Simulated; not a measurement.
The cell is built from the rocksalt type as a first guess.

TlBr: DFT, PBE, PAW with the program's default frozen-core files, scalar-relativistic.

The relaxation starts from this cell:

```xyz
2
Lattice="0.0000 2.8440 2.8440 2.8440 0.0000 2.8440 2.8440 2.8440 0.0000" Properties=species:S:1:pos:R:3 pbc="T T T"
Tl    0.0000    0.0000    0.0000
Br    2.8440    2.8440    2.8440
```

Output:

```
Engine: dft
Pseudopotentials: kind: paw
Pseudopotential: Tl, paw, valence charge 13, recommended cutoff 420 eV (normal)
Pseudopotential: Br, paw, valence charge 7, recommended cutoff 420 eV (normal)
Functional definition: PBE
  parameter kappa = 0.804
  parameter beta = 0.06672455060314922
  exchange = pbe_x(kappa = kappa, mu = beta*pi^2/3)
  correlation = pbe_c(beta = beta)
Crystal: 2 atoms, lattice volume = 46.008 Å³
Basis set: ecut = 420 eV, 893 PW (Γ), exchange–correlation on 54×54×54 points (8 copies of the dense FFT grid, shifted against one another)
Bands: 14, of which v1, the nominal top of the filled ones, is band 10 counted from 1 (9 counted from 0)
Symmetry: 48 space group operations
Space group: Fm-3m (ITA 225), of the structure as read, at distance tolerance 3.6e-5 Å
k-points: 72 of 1728
Non-local potential: Tl, projectors of the file, l = 0: 2, l = 1: 2, l = 2: 2, l = 3: 1
Non-local potential: Br, projectors of the file, l = 0: 2, l = 1: 2, l = 2: 2
PAW form: soft (Blöchl's): semilocal exchange-correlation on the pseudo side does not see the compensation charge
PAW one-centre angular grid: Tl, 590 points (default); XC on 64 Gauss nodes
PAW one-centre angular grid: Br, 110 points (default); XC on 64 Gauss nodes
Initial density: superposition of atomic densities (neutral atoms: chi_scale 0, normalization atom), corrected by the library's trained network
Initial wavefunctions: pseudopotential atomic-orbital guess
Functional: x = pbe(κ = 0.804, μ = 0.2195149727645171), c = pbe(β = 0.06672455060314922)
SCF iter   1: F=—  HF=-14227.281836 eV  |F-HF|=—  |Δ(HF+E_count)|=         —  Δρ=1.51e-3  dr2=1.80e-3  ethr=1.77e-3  ⟨swp⟩=6.5  Hψ=6284  notcnv=0
preconditioner: auto → none  [insulator: Δε(μ)=0.473 eV  Ē_g=14.176 eV  σ=0.050 eV  W_gap=0.98  n_scr=14 (ndim 8)  ℏωp=24.5 eV  f_vac=0.000  D(μ)=0.01/eV (n_scr^D=0)  ε∞_Penn≈4.0]
SCF iter   2: F=—  HF=-14227.280022 eV  |F-HF|=—  |Δ(HF+E_count)|=   1.81e-3  Δρ=6.99e-4  dr2=2.43e-4  ethr=8.99e-6  ⟨swp⟩=2.7  Hψ=2482  notcnv=0
SCF iter   3: F=—  HF=-14227.279968 eV  |F-HF|=—  |Δ(HF+E_count)|=   5.32e-5  Δρ=2.70e-4  dr2=1.70e-5  ethr=1.21e-6  ⟨swp⟩=2.0  Hψ=1647  notcnv=0
SCF iter   4: F=—  HF=-14227.279998 eV  |F-HF|=—  |Δ(HF+E_count)|=   2.99e-5  Δρ=7.49e-5  dr2=2.67e-6  ethr=8.51e-8  ⟨swp⟩=2.0  Hψ=1730  notcnv=0
SCF iter   5: F=—  HF=-14227.279999 eV  |F-HF|=—  |Δ(HF+E_count)|=   3.25e-7  Δρ=2.49e-5  dr2=3.49e-7  ethr=1.33e-8  ⟨swp⟩=2.0  Hψ=1664  notcnv=0
SCF iter   6: F=-14227.279999 eV  HF=-14227.279999 eV  |F-HF|=3.40e-10  |Δ(HF+E_count)|=   1.01e-7  Δρ=2.96e-6  dr2=4.44e-9  ethr=5.00e-10  ⟨swp⟩=8.8  Hψ=6694  notcnv=0
SCF 1 converged in 6 iterations: F = -14227.279999 eV  dr2 = 4.44e-9
  greatest PAW one-centre occupation: 0.967 electrons in one spin orbital (limit 2), on the Tl atom at site 0 (counted from 0), in its partial waves of l = 2
relax step   1: F+E_penalty+E_count = -14227.27999854 eV  Δ(F+E_penalty+E_count) = +0.000e0 eV  max|allowed force component| = 1.012e-29 eV/Å  Δτ_max = 0.0000 Å  P = +30.273 GPa  Ω = 46.008 Å³  (6 SCF iters, dr2 threshold 1.00e-7 eV, accepted)
Crystal: 2 atoms, lattice volume = 53.070 Å³
Basis set: ecut = 420 eV, 1037 PW (Γ), exchange–correlation on 54×54×54 points (8 copies of the dense FFT grid, shifted against one another)
Initial density: handed on by an earlier stage of this run
Initial wavefunctions: those handed on with the density
iter 1 solved again at ethr=8.88e-5 eV; its pass at ethr=3.10e-3 eV (dr2=1.78e-2 eV) is discarded
SCF iter   1: F=—  HF=-14228.263935 eV  |F-HF|=—  |Δ(HF+E_count)|=         —  Δρ=4.10e-3  dr2=1.81e-2  ethr=8.88e-5  ⟨swp⟩=2.0  Hψ=7555  notcnv=0
preconditioner: auto → none  [insulator: Δε(μ)=0.506 eV  Ē_g=13.606 eV  σ=0.050 eV  W_gap=0.99  n_scr=14 (ndim 8)  ℏωp=22.8 eV  f_vac=0.019  D(μ)=0.00/eV (n_scr^D=0)  ε∞_Penn≈3.8]
SCF iter   2: F=—  HF=-14228.259707 eV  |F-HF|=—  |Δ(HF+E_count)|=   4.23e-3  Δρ=2.19e-3  dr2=2.04e-3  ethr=8.88e-5  ⟨swp⟩=2.7  Hψ=1956  notcnv=0
SCF iter   3: F=—  HF=-14228.259822 eV  |F-HF|=—  |Δ(HF+E_count)|=   1.15e-4  Δρ=8.18e-4  dr2=3.54e-4  ethr=1.02e-5  ⟨swp⟩=2.6  Hψ=1839  notcnv=0
SCF iter   4: F=—  HF=-14228.259989 eV  |F-HF|=—  |Δ(HF+E_count)|=   1.67e-4  Δρ=1.04e-4  dr2=4.11e-6  ethr=1.77e-6  ⟨swp⟩=2.6  Hψ=1570  notcnv=0
SCF iter   5: F=—  HF=-14228.259983 eV  |F-HF|=—  |Δ(HF+E_count)|=   6.83e-6  Δρ=3.50e-5  dr2=4.02e-7  ethr=2.05e-8  ⟨swp⟩=2.0  Hψ=1660  notcnv=0
SCF iter   6: F=-14228.259983 eV  HF=-14228.259983 eV  |F-HF|=7.06e-9  |Δ(HF+E_count)|=   5.09e-7  Δρ=3.01e-6  dr2=3.38e-9  ethr=1.00e-9  ⟨swp⟩=9.3  Hψ=6915  notcnv=0
SCF 2 converged in 6 iterations: F = -14228.259983 eV  dr2 = 3.38e-9
relax step   2: F+E_penalty+E_count = -14228.25998303 eV  Δ(F+E_penalty+E_count) = -9.800e-1 eV  max|allowed force component| = 6.179e-30 eV/Å  Δτ_max = 0.0000 Å  P = +15.775 GPa  Ω = 53.070 Å³  energy of the carried Pulay correction = -1.672e-3 eV  (6 SCF iters, dr2 threshold 2.00e-7 eV, accepted)
Crystal: 2 atoms, lattice volume = 60.820 Å³
Basis set: ecut = 420 eV, 1243 PW (Γ), exchange–correlation on 54×54×54 points (8 copies of the dense FFT grid, shifted against one another)
iter 1 solved again at ethr=1.24e-4 eV; its pass at ethr=3.10e-3 eV (dr2=2.49e-2 eV) is discarded
SCF iter   1: F=—  HF=-14228.799450 eV  |F-HF|=—  |Δ(HF+E_count)|=         —  Δρ=4.06e-3  dr2=2.52e-2  ethr=1.24e-4  ⟨swp⟩=1.8  Hψ=7204  notcnv=0
preconditioner: auto → none  [insulator: Δε(μ)=1.335 eV  Ē_g=13.170 eV  σ=0.050 eV  W_gap=1.00  n_scr=14 (ndim 8)  ℏωp=21.3 eV  f_vac=0.039  D(μ)=0.00/eV (n_scr^D=0)  ε∞_Penn≈3.6]
SCF iter   2: F=—  HF=-14228.792157 eV  |F-HF|=—  |Δ(HF+E_count)|=   7.29e-3  Δρ=2.26e-3  dr2=2.84e-3  ethr=1.24e-4  ⟨swp⟩=2.4  Hψ=1898  notcnv=0
SCF iter   3: F=—  HF=-14228.792037 eV  |F-HF|=—  |Δ(HF+E_count)|=   1.21e-4  Δρ=8.38e-4  dr2=4.71e-4  ethr=1.42e-5  ⟨swp⟩=2.7  Hψ=1833  notcnv=0
SCF iter   4: F=—  HF=-14228.792198 eV  |F-HF|=—  |Δ(HF+E_count)|=   1.62e-4  Δρ=2.86e-4  dr2=5.27e-5  ethr=2.35e-6  ⟨swp⟩=2.1  Hψ=1248  notcnv=0
SCF iter   5: F=—  HF=-14228.792235 eV  |F-HF|=—  |Δ(HF+E_count)|=   3.67e-5  Δρ=4.17e-5  dr2=1.27e-6  ethr=2.64e-7  ⟨swp⟩=2.3  Hψ=1477  notcnv=0
SCF iter   6: F=-14228.792236 eV  HF=-14228.792236 eV  |F-HF|=9.25e-9  |Δ(HF+E_count)|=   8.37e-7  Δρ=4.56e-6  dr2=1.14e-8  ethr=1.00e-9  ⟨swp⟩=9.1  Hψ=6773  notcnv=0
SCF 3 converged in 6 iterations: F = -14228.792236 eV  dr2 = 1.14e-8
relax step   3: F+E_penalty+E_count = -14228.79223607 eV  Δ(F+E_penalty+E_count) = -5.323e-1 eV  max|allowed force component| = 1.348e-30 eV/Å  Δτ_max = 0.0000 Å  P = +7.167 GPa  Ω = 60.820 Å³  energy of the carried Pulay correction = -3.254e-3 eV  (6 SCF iters, dr2 threshold 2.00e-7 eV, accepted)
Crystal: 2 atoms, lattice volume = 69.203 Å³
[...]
SCF iter   1: F=—  HF=-14229.080071 eV  |F-HF|=—  |Δ(HF+E_count)|=         —  Δρ=1.33e-3  dr2=4.90e-4  ethr=4.97e-6  ⟨swp⟩=3.2  Hψ=8308  notcnv=0
preconditioner: auto → none  [insulator: Δε(μ)=2.091 eV  Ē_g=12.743 eV  σ=0.050 eV  W_gap=1.00  n_scr=14 (ndim 8)  ℏωp=19.4 eV  f_vac=0.057  D(μ)=0.00/eV (n_scr^D=0)  ε∞_Penn≈3.3]
SCF iter   2: F=—  HF=-14229.079959 eV  |F-HF|=—  |Δ(HF+E_count)|=   1.12e-4  Δρ=4.65e-4  dr2=4.01e-5  ethr=2.45e-6  ⟨swp⟩=2.0  Hψ=1461  notcnv=0
SCF iter   3: F=—  HF=-14229.079997 eV  |F-HF|=—  |Δ(HF+E_count)|=   3.86e-5  Δρ=1.92e-4  dr2=6.16e-6  ethr=2.01e-7  ⟨swp⟩=2.2  Hψ=1324  notcnv=0
SCF iter   4: F=—  HF=-14229.080009 eV  |F-HF|=—  |Δ(HF+E_count)|=   1.13e-5  Δρ=3.96e-5  dr2=1.67e-6  ethr=3.08e-8  ⟨swp⟩=2.0  Hψ=1728  notcnv=0
SCF iter   5: F=—  HF=-14229.080007 eV  |F-HF|=—  |Δ(HF+E_count)|=   1.24e-6  Δρ=8.14e-6  dr2=2.13e-8  ethr=8.37e-9  ⟨swp⟩=2.0  Hψ=1681  notcnv=0
SCF iter   6: F=—  HF=-14229.080007 eV  |F-HF|=—  |Δ(HF+E_count)|=   2.44e-8  Δρ=6.31e-7  dr2=2.06e-10  ethr=1.06e-10  ⟨swp⟩=2.9  Hψ=1757  notcnv=0
SCF iter   7: F=-14229.080007 eV  HF=-14229.080007 eV  |F-HF|=7.28e-12  |Δ(HF+E_count)|=  4.91e-11  Δρ=4.82e-8  dr2=7.72e-13  ethr=1.00e-12  ⟨swp⟩=6.4  Hψ=4834  notcnv=0
SCF 7 converged in 7 iterations: F = -14229.080007 eV  dr2 = 7.72e-13
relax step   7: F+E_penalty+E_count = -14229.08000745 eV  Δ(F+E_penalty+E_count) = -4.546e-2 eV  max|allowed force component| = 2.814e-29 eV/Å  Δτ_max = 0.0000 Å  P = +1.198 GPa  Ω = 72.944 Å³  stress off target by 1.20e0 GPa  SCF on the basis re-selected at this cell (its energy is not comparable with the rows above)  (7 SCF iters)
basis re-selected at this cell: Δ(F+E_penalty+E_count) = -4.546e-2 eV, ΔP = +1.197 GPa vs the last step (what re-selecting the basis moved, of the pressure what is left beyond the Pulay correction that the steps carried, after the strain that the cell walked since its last selection, with what the two solves' SCF thresholds leave and, on support functions, any second-order correction that the steps lacked; it is no measure of the basis error at this ecutwfc). The dense FFT grid was sized anew with the basis: this SCF ran on 32×32×32 points, the steps before it on 27×27×27, so part of this shift can come from that change (see relax.cell in the input reference). This SCF's stress stands 1.20e0 GPa from its target on what of the cell is left free (relax.cell.stress_tol is 5.00e-2 GPa) and its largest allowed force component is 2.81e-29 eV/Å (relax.f_tol is 5.00e-3 eV/Å): not within both, so this SCF does not close the relaxation
Crystal: 2 atoms, lattice volume = 75.612 Å³
Basis set: ecut = 420 eV, 1459 PW (Γ), exchange–correlation on 64×64×64 points (8 copies of the dense FFT grid, shifted against one another)
iter 1 solved again at ethr=1.22e-5 eV; its pass at ethr=3.10e-3 eV (dr2=2.43e-3 eV) is discarded
SCF iter   1: F=—  HF=-14229.094304 eV  |F-HF|=—  |Δ(HF+E_count)|=         —  Δρ=1.07e-3  dr2=2.53e-3  ethr=1.22e-5  ⟨swp⟩=2.0  Hψ=7267  notcnv=0
preconditioner: auto → none  [insulator: Δε(μ)=2.242 eV  Ē_g=12.639 eV  σ=0.050 eV  W_gap=1.00  n_scr=14 (ndim 8)  ℏωp=19.1 eV  f_vac=0.066  D(μ)=0.00/eV (n_scr^D=0)  ε∞_Penn≈3.3]
SCF iter   2: F=—  HF=-14229.093468 eV  |F-HF|=—  |Δ(HF+E_count)|=   8.37e-4  Δρ=5.90e-4  dr2=2.83e-4  ethr=1.22e-5  ⟨swp⟩=3.0  Hψ=1732  notcnv=0
SCF iter   3: F=—  HF=-14229.093412 eV  |F-HF|=—  |Δ(HF+E_count)|=   5.58e-5  Δρ=2.05e-4  dr2=3.78e-5  ethr=1.42e-6  ⟨swp⟩=2.0  Hψ=1725  notcnv=0
SCF iter   4: F=—  HF=-14229.093419 eV  |F-HF|=—  |Δ(HF+E_count)|=   6.85e-6  Δρ=2.37e-5  dr2=6.72e-7  ethr=1.89e-7  ⟨swp⟩=2.4  Hψ=1501  notcnv=0
SCF iter   5: F=-14229.093419 eV  HF=-14229.093419 eV  |F-HF|=1.18e-8  |Δ(HF+E_count)|=   8.54e-7  Δρ=7.72e-6  dr2=4.39e-8  ethr=1.00e-9  ⟨swp⟩=9.1  Hψ=6656  notcnv=0
SCF 8 converged in 5 iterations: F = -14229.093419 eV  dr2 = 4.39e-8
relax step   8: F+E_penalty+E_count = -14229.09341948 eV  Δ(F+E_penalty+E_count) = -1.341e-2 eV  max|allowed force component| = 9.696e-31 eV/Å  Δτ_max = 0.0000 Å  P = +0.478 GPa  Ω = 75.612 Å³  energy of the carried Pulay correction = -3.327e-4 eV  (5 SCF iters, dr2 threshold 2.00e-7 eV, accepted)
Crystal: 2 atoms, lattice volume = 77.494 Å³
iter 1 solved again at ethr=5.74e-6 eV; its pass at ethr=3.10e-3 eV (dr2=1.15e-3 eV) is discarded
SCF iter   1: F=—  HF=-14229.096678 eV  |F-HF|=—  |Δ(HF+E_count)|=         —  Δρ=7.26e-4  dr2=1.21e-3  ethr=5.74e-6  ⟨swp⟩=2.0  Hψ=7233  notcnv=0
preconditioner: auto → none  [insulator: Δε(μ)=2.314 eV  Ē_g=12.588 eV  σ=0.050 eV  W_gap=1.00  n_scr=14 (ndim 8)  ℏωp=18.9 eV  f_vac=0.071  D(μ)=0.00/eV (n_scr^D=0)  ε∞_Penn≈3.2]
SCF iter   2: F=—  HF=-14229.096280 eV  |F-HF|=—  |Δ(HF+E_count)|=   3.99e-4  Δρ=4.01e-4  dr2=1.37e-4  ethr=5.74e-6  ⟨swp⟩=2.9  Hψ=1727  notcnv=0
SCF iter   3: F=—  HF=-14229.096254 eV  |F-HF|=—  |Δ(HF+E_count)|=   2.57e-5  Δρ=1.38e-4  dr2=1.78e-5  ethr=6.87e-7  ⟨swp⟩=2.0  Hψ=1727  notcnv=0
SCF iter   4: F=—  HF=-14229.096256 eV  |F-HF|=—  |Δ(HF+E_count)|=   1.95e-6  Δρ=1.52e-5  dr2=2.94e-7  ethr=8.91e-8  ⟨swp⟩=2.3  Hψ=1484  notcnv=0
SCF iter   5: F=-14229.096256 eV  HF=-14229.096256 eV  |F-HF|=7.61e-9  |Δ(HF+E_count)|=   3.98e-7  Δρ=5.12e-6  dr2=2.02e-8  ethr=1.00e-9  ⟨swp⟩=9.0  Hψ=6817  notcnv=0
SCF 9 converged in 5 iterations: F = -14229.096256 eV  dr2 = 2.02e-8
relax step   9: F+E_penalty+E_count = -14229.09625642 eV  Δ(F+E_penalty+E_count) = -2.837e-3 eV  max|allowed force component| = 9.861e-31 eV/Å  Δτ_max = 0.0000 Å  P = +0.053 GPa  Ω = 77.494 Å³  energy of the carried Pulay correction = -5.558e-4 eV  (5 SCF iters, dr2 threshold 2.00e-7 eV, accepted)
Crystal: 2 atoms, lattice volume = 77.737 Å³
Basis set: ecut = 420 eV, 1471 PW (Γ), exchange–correlation on 64×64×64 points (8 copies of the dense FFT grid, shifted against one another)
iter 1 solved again at ethr=1.14e-7 eV; its pass at ethr=3.10e-3 eV (dr2=2.29e-5 eV) is discarded
SCF iter   1: F=—  HF=-14229.096274 eV  |F-HF|=—  |Δ(HF+E_count)|=         —  Δρ=9.31e-5  dr2=1.97e-5  ethr=1.14e-7  ⟨swp⟩=2.0  Hψ=6629  notcnv=0
preconditioner: auto → none  [insulator: Δε(μ)=2.306 eV  Ē_g=12.586 eV  σ=0.050 eV  W_gap=1.00  n_scr=14 (ndim 8)  ℏωp=18.8 eV  f_vac=0.067  D(μ)=0.00/eV (n_scr^D=0)  ε∞_Penn≈3.2]
SCF iter   2: F=—  HF=-14229.096274 eV  |F-HF|=—  |Δ(HF+E_count)|=   6.70e-7  Δρ=5.12e-5  dr2=2.29e-6  ethr=9.84e-8  ⟨swp⟩=3.0  Hψ=1728  notcnv=0
SCF iter   3: F=—  HF=-14229.096271 eV  |F-HF|=—  |Δ(HF+E_count)|=   2.73e-6  Δρ=1.73e-5  dr2=2.98e-7  ethr=1.14e-8  ⟨swp⟩=2.0  Hψ=1728  notcnv=0
SCF iter   4: F=-14229.096271 eV  HF=-14229.096271 eV  |F-HF|=7.17e-9  |Δ(HF+E_count)|=   5.87e-8  Δρ=2.35e-6  dr2=5.26e-9  ethr=3.58e-11  ⟨swp⟩=7.0  Hψ=6583  notcnv=0
SCF 10 converged in 4 iterations: F = -14229.096271 eV  dr2 = 5.26e-9
relax step  10: F+E_penalty+E_count = -14229.09627101 eV  Δ(F+E_penalty+E_count) = -1.459e-5 eV  max|allowed force component| = 1.150e-30 eV/Å  Δτ_max = 0.0000 Å  P = +0.003 GPa  Ω = 77.737 Å³  energy of the carried Pulay correction = -5.841e-4 eV  (4 SCF iters, dr2 threshold 7.15e-9 eV, accepted)
Basis set: ecut = 420 eV, 1471 PW (Γ), exchange–correlation on 72×72×72 points (8 copies of the dense FFT grid, shifted against one another)
iter 1 solved again at ethr=4.18e-6 eV; its pass at ethr=3.10e-3 eV (dr2=8.37e-4 eV) is discarded
SCF iter   1: F=—  HF=-14229.096791 eV  |F-HF|=—  |Δ(HF+E_count)|=         —  Δρ=7.11e-5  dr2=6.75e-7  ethr=4.18e-6  ⟨swp⟩=3.2  Hψ=8338  notcnv=0
eigensolver tolerance schedule: the retry pair's looser diagonalisation over-reported the residual by 1238.55 of it (diagonalisation noise at an unbounded share of the residual, at the tolerance the schedule requests for it); recorded, not acted on — ethr = c·dr2/N_el stays at c = 1.0e-1
preconditioner: auto → none  [insulator: Δε(μ)=2.304 eV  Ē_g=12.587 eV  σ=0.050 eV  W_gap=1.00  n_scr=14 (ndim 8)  ℏωp=18.8 eV  f_vac=0.070  D(μ)=0.00/eV (n_scr^D=0)  ε∞_Penn≈3.2]
SCF iter   2: F=—  HF=-14229.096800 eV  |F-HF|=—  |Δ(HF+E_count)|=   9.20e-6  Δρ=3.38e-5  dr2=1.24e-7  ethr=3.38e-9  ⟨swp⟩=2.9  Hψ=2055  notcnv=0
SCF iter   3: F=—  HF=-14229.096803 eV  |F-HF|=—  |Δ(HF+E_count)|=   2.71e-6  Δρ=5.91e-6  dr2=4.88e-9  ethr=6.18e-10  ⟨swp⟩=2.2  Hψ=1632  notcnv=0
SCF iter   4: F=—  HF=-14229.096803 eV  |F-HF|=—  |Δ(HF+E_count)|=   8.45e-8  Δρ=1.22e-6  dr2=1.57e-9  ethr=2.44e-11  ⟨swp⟩=2.0  Hψ=1728  notcnv=0
SCF iter   5: F=—  HF=-14229.096803 eV  |F-HF|=—  |Δ(HF+E_count)|=  3.04e-10  Δρ=3.93e-7  dr2=4.30e-11  ethr=7.85e-12  ⟨swp⟩=2.0  Hψ=1728  notcnv=0
SCF iter   6: F=-14229.096803 eV  HF=-14229.096803 eV  |F-HF|=5.46e-12  |Δ(HF+E_count)|=  1.89e-10  Δρ=5.29e-8  dr2=8.33e-13  ethr=1.00e-12  ⟨swp⟩=6.1  Hψ=4535  notcnv=0
SCF 11 converged in 6 iterations: F = -14229.096803 eV  dr2 = 8.33e-13
relax step  11: F+E_penalty+E_count = -14229.09680292 eV  Δ(F+E_penalty+E_count) = -5.319e-4 eV  max|allowed force component| = 6.590e-30 eV/Å  Δτ_max = 0.0000 Å  P = -0.002 GPa  Ω = 77.737 Å³  stress off target by 1.65e-3 GPa  SCF on the basis re-selected at this cell (its energy is not comparable with the rows above)  (6 SCF iters)
basis re-selected at this cell: Δ(F+E_penalty+E_count) = -5.319e-4 eV, ΔP = -0.005 GPa vs the last step (what re-selecting the basis moved, of the pressure what is left beyond the Pulay correction that the steps carried, after the strain that the cell walked since its last selection, with what the two solves' SCF thresholds leave and, on support functions, any second-order correction that the steps lacked; it is no measure of the basis error at this ecutwfc). The dense FFT grid was sized anew with the basis: this SCF ran on 36×36×36 points, the steps before it on 32×32×32, so part of this shift can come from that change (see relax.cell in the input reference). This SCF's stress stands 1.65e-3 GPa from its target on what of the cell is left free (relax.cell.stress_tol is 5.00e-2 GPa) and its largest allowed force component is 6.59e-30 eV/Å (relax.f_tol is 5.00e-3 eV/Å): within both
SCF converged after 6 iterations
Free energy (F): -14229.096803 eV
Harris-Foulkes:  -14229.096803 eV  (|F-HF|=5.46e-12)
Internal energy: -14229.096803 eV  (E = F + TS)
E sigma→0 (E₀):  -14229.096803 eV
Fermi energy:    4.345183 eV
--- Per-component energies (eV) ---
  E_band       = -79.945058
  E_kinetic    = 463.938086
  E_local      = -1402.697167  (includes V_loc(G=0)·N_el)
  E_nonlocal   = 388.042306
  E_hartree    = 498.235728
  E_xc         = -495.212045
  E_vxc        = -245.155882  (∫ρ·V_xc dr)
  E_paw        = -12408.425490  (= ΣΔE_a)
  E_vpaw       = -280.543883  (= ΣTr[D̂ρ^β])
  E_aug_tail   = 0.000033  (compensation charges beyond the density's cutoff)
  E_ewald      = -1272.978253
  E_smearing   = -0.000000  (= −TS)
  E_closure    = 0.000000  (closes the sum)
  Σ components = -14229.096803   (vs F -14229.096803, Δ=0.00e0)
--- Forces (eV/Å), atoms counted from 1 ---
  atom   1  Tl    -0.00000000     0.00000000    -0.00000000
  atom   2  Br     0.00000000    -0.00000000     0.00000000
  max |Σ_I F_I| component: 1.31e-29 eV/Å
--- Stress (GPa, compression-positive) ---
       -0.001645       0.000000      -0.000000
        0.000000      -0.001645       0.000000
       -0.000000       0.000000      -0.001645
  P = ⅓ Tr σ = -0.0016 GPa (-0.016 kbar)
--- Band table (eV; the first three rows and the last of 72) ---
  k-point 0: bands = ["-10.3686", "-6.7534", "-6.7534", "-6.7534", "-6.7438", "-6.7438", "-0.9060", "1.7620", "1.7620", "1.7620", "9.2994", "9.2994", "9.2994", "11.4166"]
  k-point 1: bands = ["-10.3601", "-6.7533", "-6.7524", "-6.7524", "-6.7448", "-6.7448", "-0.9778", "1.7700", "1.7700", "1.8588", "8.7691", "9.0940", "9.0940", "11.3128"]
  k-point 2: bands = ["-10.3367", "-6.7532", "-6.7532", "-6.7530", "-6.7441", "-6.7441", "-1.1551", "1.7928", "1.7928", "2.1103", "7.8388", "8.6415", "8.6415", "11.1684"]
  k-point 71: bands = ["-10.2403", "-6.7488", "-6.7444", "-6.7444", "-6.7192", "-6.6774", "-1.0333", "0.8805", "0.8805", "2.4386", "7.1336", "8.2263", "8.2263", "12.1495"]
--- Relaxed structure (9 steps of the walk, 9 accepted, 2 SCFs on fresh bases) ---
  F+E_penalty+E_count = -14229.09680292 eV   max|allowed force component| = 6.590e-30 eV/Å   (the final SCF, on the basis selected at the relaxed cell)
  cell:  # Å, volume = 77.7373 Å³
    - [-6.172963602664993e-33, 3.3874000338446466, 3.3874000338446466]
    - [3.3874000338446466, -7.273614127674962e-33, 3.3874000338446466]
    - [3.3874000338446466, 3.3874000338446466, 4.546454760822595e-33]
  atoms:
    - { symbol: Tl, position: [-6.320375737231222e-34, 4.966009507824589e-34, 3.1601878686156773e-34] }
    - { symbol: Br, position: [0.5, 0.5, 0.5] }
```

Cost: the run behind this (2 atoms in its input) needed 25 s (wall time) on one thread (processor not recorded). Launch command: `dft run input.yaml --threads 1 --pin off --max-ram 2048MiB --backend cpu --events-out ev --progress --plain --runs-dir out`. The program was a development build.
